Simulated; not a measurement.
Theory: DFT PBE, scalar-relativistic, plane waves, PAW, and for the lanthanide a 4f-in-core norm-conserving potential. Settings: cutoff 690 eV, Γ-centred meshes spaced at most about 0.3 Å⁻¹, and about 0.25 Å⁻¹ or finer for metals (2π included), Gaussian smearing. No spin polarisation.

All energies are static (0 K, no zero-point motion).

Two forms of HoO₃ were relaxed alike.

A.

```
CELL_PARAMETERS angstrom
3.96611 0.00000 0.00000
-1.98305 3.43475 0.00000
0.00000 0.00000 4.35159
ATOMIC_POSITIONS crystal
Ho 0.00000 0.00000 0.50000
O 0.00000 0.00000 0.00000
O 0.66667 0.33333 0.66998
O 0.66667 0.33333 0.33002
```

B.

```
CELL_PARAMETERS angstrom
3.41280 0.00000 0.00000
0.00000 3.41280 0.00000
0.00000 0.00000 4.33527
ATOMIC_POSITIONS crystal
Ho 0.00000 0.00000 0.00000
O 0.50000 0.50000 0.82883
O 0.00000 0.00000 0.50000
O 0.50000 0.50000 0.17117
```

**Question.** Which form is favoured at zero pressure, and by what margin per atom?

**Answer.** A is lower, by 43 meV/atom. A has space group P-6m2 (No. 187), 14.8 Å³/atom and no gap on its mesh; B has space group P4/mmm (No. 123), 12.6 Å³/atom and no gap. Counting O atoms around Ho (those within 1.25 times the shortest such distance or 1.15 times the sum of covalent radii, 1.27 where that leaves under three; a plus sign parts nearer from farther groups), A has Ho 2+6 and B has Ho 2+8. A and B both hold O–O pairs. The lower one is the more open, so pressure narrows the difference. Both come from invented guesses.

In P-6m2, P4/mmm an odd number of valence electrons (the lanthanide is held trivalent, its 4f shell in the core) allows no gap without spin; another valence of the lanthanide, a larger cell or a magnetic state could open one. A magnetic state wasn't ruled out in cells without spin, among them P-6m2, P4/mmm. Cells relaxed within their symmetry can be saddle points.

The lanthanide is trivalent by construction, without f bands, f moments or other valences.
